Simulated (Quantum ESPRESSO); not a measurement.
TiCl2:

```xyz
3
Lattice="3.3621 -2.0610 0.0000 3.3621 2.0610 0.0000 -0.0033 0.0000 4.7412" Properties=species:S:1:pos:R:3 pbc="T T T"
Ti    0.0000    0.0000    0.0000
Cl    4.6246    0.0000    1.3697
Cl    2.0962    0.0000    3.3715
```

The cell comes from a database or a generator and needn't be the stable form of this composition.

Program: Quantum ESPRESSO 7.5. Alike in all runs: task single point; potentials or basis SPMS 1.0 PBE; spin collinear, ferromagnetic start; Ti d U = 5 eV; cell as given; k mesh 5 × 5 × 4; cutoff (eV) 952; smearing gaussian 0.05 eV.

Task: Order these runs on this cell by their pressure, lowest first.
A. level PBEsol+U
B. level RPBE+U
C. level LDA+U; form of the LDA correlation PZ81
D. level PW91+U

Result: C (-2.1 GPa), A (0.4 GPa), D (3.3 GPa), B (6.0 GPa).

Caveats: the potentials were made for another functional, which shifts forces and pressure.

Cost: 4 timed runs behind this (inputs of 3 atoms) needed 86 s to 1.9 min of wall time each, on 2 MPI ranks of Arm Neoverse V1. The hosts were shared, so the times are rough.
